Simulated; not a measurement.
# Kick test of a cell of Al4CoRu3

The structure comes from a generated guess, relaxed at this level; another structure or a mixture of phases may lie lower.

All numbers below come from an electronic-structure code, DFT PBE, scalar-relativistic, plane waves, PAW. Cutoff 420 eV; k points 6×6×12 on the computed 8-atom cell (Γ-centred); Gaussian smearing, width 0.10 eV; no spin polarisation.

The cell below (8 atoms, space group P4/mmm (No. 123)) is relaxed within its symmetry.

```
CELL_PARAMETERS angstrom
5.93279 0.00000 0.00000
0.00000 5.93279 0.00000
0.00000 0.00000 2.98014
ATOMIC_POSITIONS crystal
Al 0.74513 0.74513 0.00000
Al 0.74513 0.25487 0.00000
Al 0.25487 0.74513 0.00000
Al 0.25487 0.25487 0.00000
Co 0.50000 0.50000 0.50000
Ru 0.00000 0.00000 0.50000
Ru 0.00000 0.50000 0.50000
Ru 0.50000 0.00000 0.50000
```

For the test it was strained at random (σ = 1.5 % a component), the atoms were moved at random (σ = 0.10 Å), and all was relaxed again on a coarse 8×4×4 mesh (in the run’s order of axes) with 0.20 eV smearing, with no symmetry imposed.

Trial moments died out on the coarse mesh, so the last step has no spin; another magnetic start might hold.

Problem. Is the structure stable against such a distortion?

Solution. It returns, within 1 meV/atom of the unmoved cell on that mesh and with the same symmetry when read at 0.1 Å. No instability shows in this cell; modes of other wave vectors, which need another repeat, aren't tested.

Wall times with 8 atoms in the input, where recorded: PBE single point (2 runs), 4.4 to 30 s each; PBE cell relaxation (2 runs), 51 to 79 s each. They ran on one thread of Intel Xeon 6975P-C (Granite Rapids). The times give a sense of scale, and aren't a controlled comparison. The hosts were shared, so the times are rough. The program was a development build.
